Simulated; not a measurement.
The system is FeF3.

```xyz
8
Lattice="3.9762 3.9762 0.0000 -3.9762 3.9762 0.0000 0.0000 0.0000 3.9762" Properties=species:S:1:pos:R:3 pbc="T T T"
Fe    0.0000    0.0000    0.0000
Fe    0.0000    3.9762    0.0000
F    -1.9881    3.9762    0.0000
F     1.9881    3.9762    0.0000
F     0.0000    0.0000    1.9881
F     0.0000    3.9762    1.9881
F     0.0000    1.9881    0.0000
F     0.0000    5.9642    0.0000
```

The cell comes from a database or a generator and needn't be the stable form of this composition.

The cell isn't the ideal one: another cell of the same crystal, with 8 atoms.

Base run:

```yaml
Program: an electronic-structure code
Functional: PBEsol
Potentials_or_basis: built-in PAW
Cutoff: "420 eV (not typed: the program's choice for these potentials)"
k_mesh: 4 × 4 × 5
Occupations: gaussian, width 0.05 eV
Spin: collinear spin, antiferromagnetic start
Starting_moments: "[3.0, -3.0, 0.0, 0.0, 0.0, 0.0, 0.0, 0.0] μB"
Hubbard_terms: Fe d U = 5 eV
```

Its results: band gap on the k mesh 3.27 eV; pressure -7.4 GPa; net moment 0.00 μB per cell; site moments Fe +4.09, -4.09; F +0.00, -0.00, +0.14, -0.14 μB.

**Question.** The run is repeated on the same cell with these changes: functional from PBEsol to r2SCAN; cutoff from 420 eV (not typed: the program's choice for these potentials) to 500 eV (not typed: the program's choice for these potentials); hubbard terms from Fe d U = 5 eV to Fe d U = 2 eV. What comes out?

**Answer.** Band gap on the k mesh 3.32 eV; pressure -8.5 GPa; net moment 0.00 μB per cell; site moments Fe +4.14, -4.14; F +0.00, +0.15, -0.15 μB.

Several settings changed at once, so the effect can't be laid on one alone.

Caveats: the magnetic or orbital state may not be the lowest; odd divisions of the mesh miss points on the zone boundary, where band edges often lie, so the gap on the mesh can be too wide; the PAW data sets come from PBE, with cores solved anew for the run's functional, which leaves a small shift of forces and pressure.

A k mesh can miss the band edges.

Wall time of the runs with 8 atoms in the input: PBEsol+U single point, 4.6 s; r2SCAN+U single point, 19 s. They ran on 4 threads of Arm Neoverse V1. Launch command: `dft run input.yaml --threads 4 --pin off --max-ram 11264MiB --backend cpu --events-out ev --progress --plain --runs-dir out`. Each time covers all that its run computed. The hosts were shared, so the times are rough. The program was a development build.
